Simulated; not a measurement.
## Settings compared: CsBr

input.yaml:

```yaml
crystal:
  lattice:
    - [0.0, 3.540795, 3.540795]
    - [3.540795, 0.0, 3.540795]
    - [3.540795, 3.540795, 0.0]
  atoms:
    - { symbol: Cs, position: [0.0, 0.0, 0.0] }
    - { symbol: Br, position: [0.5, 0.5, 0.5] }
  symmetry: { tolerance: 0.0003 }
kpoints:
  mp_grid: { grid: [5, 5, 5], shift: [0, 0, 0] }
magnetization:
  spin_polarized: false
scf:
  occupations: { method: fermi_dirac }
hamiltonian:
  pseudopotentials: { kind: paw }
  xc: pbe
basis:
  ecutwfc: 420
output:
  forces: true
  stress: true
  eigenvalues: true
relax:
  max_steps: 40
  cell: {}
```

Run with:

```bash
dft run input.yaml --threads 1 --pin off --max-ram 2560MiB --backend cpu --events-out ev --progress --plain --runs-dir out
```

Origin of the cell: a known structure type with other elements, at an estimated volume, so it need not be a known compound.

The smearing width isn't typed, so it takes its default of 0.1 eV.

Output of this run (shortened):

```
Pseudopotentials: kind: paw
Pseudopotential: Cs, paw, valence charge 9, recommended cutoff 420 eV (normal), Cs.paw
Pseudopotential: Br, paw, valence charge 7, recommended cutoff 420 eV (normal), Br.paw
Functional definition: PBE
  exchange = pbe_x(kappa = kappa, mu = beta*pi^2/3)
  correlation = pbe_c(beta = beta)
Crystal: 2 atoms, lattice volume = 88.784 Å³
Basis set: ecut = 420 eV, 1807 PW (Γ), exchange–correlation on 72×72×72 points (8 copies of the dense FFT grid, shifted against one another)
Bands: 12, of which v1, the nominal top of the filled ones, is band 8 counted from 1 (7 counted from 0)
Symmetry: 48 space group operations
Space group: Fm-3m (ITA 225), of the structure as read, at distance tolerance 1.3e-3 Å
k-points: 10 of 125
[… 4 lines left out …]
Initial density: superposition of atomic densities (neutral atoms: chi_scale 0, normalization atom), corrected by the library's trained network
Functional: x = pbe(κ = 0.804, μ = 0.219515), c = pbe(β = 0.066725)
SCF iter   1: F=—  HF=-8457.501365 eV  Δρ=2.20e-4  dr2=6.70e-5
SCF iter   2: F=—  HF=-8457.501516 eV  Δρ=1.02e-4  dr2=6.54e-6
SCF iter   3: F=—  HF=-8457.501553 eV  Δρ=3.18e-5  dr2=5.82e-7
SCF iter   4: F=-8457.501558 eV  HF=-8457.501558 eV  Δρ=2.14e-6  dr2=2.64e-9
SCF iter   5: F=-8457.501558 eV  HF=-8457.501558 eV  Δρ=4.40e-7  dr2=1.85e-10
SCF iter   6: F=-8457.501558 eV  HF=-8457.501558 eV  Δρ=7.91e-8  dr2=3.48e-12
relax step   1: F+E_penalty+E_count = -8457.501558 eV  Δ(F+E_penalty+E_count) = +0.000e0 eV  max|allowed force component| = 0.0 eV/Å  Δτ_max = 0.0000 Å  P = +1.840 GPa  Ω = 88.784 Å³  (6 SCF […]
relax step   2: F+E_penalty+E_count = -8457.546228 eV  Δ(F+E_penalty+E_count) = -4.467e-2 eV  max|allowed force component| = 0.0 eV/Å  Δτ_max = 0.0000 Å  P = +0.844 GPa  Ω = 94.244 Å³  energy […]
relax step   3: F+E_penalty+E_count = -8457.561807 eV  Δ(F+E_penalty+E_count) = -1.558e-2 eV  max|allowed force component| = 0.0 eV/Å  Δτ_max = 0.0000 Å  P = +0.162 GPa  Ω = 99.425 Å³  energy […]
relax step   4: F+E_penalty+E_count = -8457.562514 eV  Δ(F+E_penalty+E_count) = -7.072e-4 eV  max|allowed force component| = 0.0 eV/Å  Δτ_max = 0.0000 Å  P = +0.020 GPa  Ω = 100.736 Å³  energ […]
relax step   5: F+E_penalty+E_count = -8457.562696 eV  Δ(F+E_penalty+E_count) = -1.818e-4 eV  max|allowed force component| = 0.0 eV/Å  Δτ_max = 0.0000 Å  P = +0.019 GPa  Ω = 100.736 Å³  stress off target by 1.91e-2 GPa […]
SCF 5 converged in 5 iterations: F = -8457.562696 eV  dr2 = 3.19e-12
basis re-selected at this cell: Δ(F+E_penalty+E_count) = -1.818e-4 eV, ΔP = -0.001 GPa vs the last step (what re-selecting the basis moved, of the pressure what is left beyond the Pulay corre […]
SCF converged after 5 iterations
Free energy (F): -8457.562696 eV
Harris-Foulkes:  -8457.562696 eV  (|F-HF|=9.09e-12)
Internal energy: -8457.562696 eV  (E = F + TS)
E sigma→0 (E₀):  -8457.562696 eV
Fermi energy:    3.308953 eV
--- Per-component energies (eV) ---
  E_band       = -86.560171
  E_kinetic    = 276.226787
  E_local      = -532.784683  (includes V_loc(G=0)·N_el)
  E_nonlocal   = 100.241545
  E_hartree    = 166.529682
  E_xc         = -439.656653
  E_vxc        = -231.044025  (∫ρ·V_xc dr)
  E_paw        = -7313.275673  (= ΣΔE_a)
  E_vpaw       = -32.259154  (= ΣTr[D̂ρ^β])
  E_aug_tail   = -0.000002  (compensation charges beyond the density's cutoff)
  E_ewald      = -714.843698
  E_smearing   = -0.000000  (= −TS)
  Σ components = -8457.562696   (vs F -8457.562696, Δ=0.00e0)
--- Forces (eV/Å), atoms counted from 1 ---
  atom   1  Cs    -0.000000     0.000000    -0.000000
  atom   2  Br     0.000000    -0.000000     0.000000
  max |Σ_I F_I| component: 0.0 eV/Å
--- Stress (GPa, compression-positive) ---
        0.019119      -0.000000      -0.000000
       -0.000000       0.019119      -0.000000
       -0.000000      -0.000000       0.019119
  P = ⅓ Tr σ = 0.0191 GPa (0.191 kbar)
--- Relaxed structure (4 steps of the walk, 4 accepted, 1 SCFs on fresh bases) ---
  F+E_penalty+E_count = -8457.562696 eV   max|allowed force component| = 0.0 eV/Å   (the final SCF, on the basis selected at the relaxed cell)
  cell:  # Å, volume = 100.7362 Å³
    - [0.0, 3.693050, 3.693050]
    - [3.693050, 0.0, 3.693050]
    - [3.693050, 3.693050, 0.0]
  atoms:
    - { symbol: Cs, position: [0.0, 0.0, 0.0] }
    - { symbol: Br, position: [0.5, 0.5, 0.5] }
```

The same input was run again with these changes:

1. `kpoints.mp_grid.grid` [5, 5, 5] → [6, 6, 6]; `scf.initial_density.chi_scale` default → 0.3
2. `scf.n_extra_bands` default → 1
3. `scf.occupations.method` fermi_dirac → methfessel_paxton; `scf.occupations.width` default → 0.005; `scf.n_extra_bands` default → 2; `scf.mixing.preconditioner` default → local_kerker
4. `hamiltonian.hubbard` default → { sites: [{ species: Br, l: f, u_eff: 4.0 }] }; `scf.max_iter` default → 75

| run | end | SCF iterations | volume (Å³/atom) | max force component (eV/Å) | gap on mesh (eV) | moment (μB) | ΔE(σ→0) (meV/atom) |
| --- | --- | --- | --- | --- | --- | --- | --- |
| base | converged | 26 | 50.37 | 0.000 | 4.28 | – | 0 |
| 1 | converged | 31 | 50.37 | 0.000 | 4.28 | – | 0.00 |
| 2 | converged | 26 | 50.37 | 0.000 | 4.28 | – | 0.00 |
| 3 | converged | 28 | 50.37 | 0.000 | 4.28 | – | 0.00 |
| 4 | input refused | 0 | – | – | – | – | – |

Energies are compared only where functional, datasets, charge and starting cell are the same.

Caveats of the base run: the relaxation held the start's symmetry, so the end may be a saddle point.

Time of the base run: 3.4 s on 1 thread of Intel(R) Xeon(R) Platinum 8559C (Emerald Rapids) (shared host), peak memory 0.39 GiB, from the program's own first density.
